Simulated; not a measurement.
**Two states of LaTiO3**

```
CELL_PARAMETERS angstrom
3.87941 0.00000 0.00000
0.00619 -4.00520 0.00000
0.00000 0.00000 19.25970
ATOMIC_POSITIONS crystal
O 0.48486 0.99316 0.15007
O 0.45935 0.06685 0.35631
O 0.03779 0.53650 0.14504
O 0.02390 0.48402 0.35513
O 0.46269 0.54604 0.04018
O 0.55001 0.47926 0.25038
Ti 0.50993 0.50700 0.15645
Ti 0.52069 0.50945 0.35906
La 0.02038 0.96771 0.06000
La 0.03834 0.96592 0.25771
```

Level: r2SCAN; 500 eV; 5×5×1 (shifted by 0.5, 0, 0 steps) mesh; fermi-dirac occupations (width 0.1 eV); the program, fixed geometry.

State A: no moments (no spin polarisation). State B: Ti8 up (collinear spin).

Problem. Which state is lower, and how do they differ?

Solution. State B is lower by 5.6 meV an atom at zero smearing; in free energy at this smearing B lies -4.3 meV an atom from A. So small a gap isn't resolved on this mesh where a state is a metal.

```csv
state,free energy (meV/atom),largest moment in a small sphere (μB),net moment (μB/cell),gap on mesh (eV),pressure (GPa),largest force (eV/Å)
A,4.3,0.00,0.00,metal,-1.3,3.66
B,0.0,0.42,0.34,metal,-1.0,3.85
```

Origin: a slab in vacuum, so it need not be a known compound. Caveats: the exchange-correlation potential is rough where the density is thin; the k mesh is coarse if the cell is a metal; atoms or cell far from equilibrium; stress is the mean over slab and vacuum; correlation that this level lacks may open a gap in such a compound.

Of two timed runs behind this (inputs of 10 atoms), the shorter needed 57 s of wall time and the longer 3.4 min, on 2 threads (processor not recorded). The program was a development build.
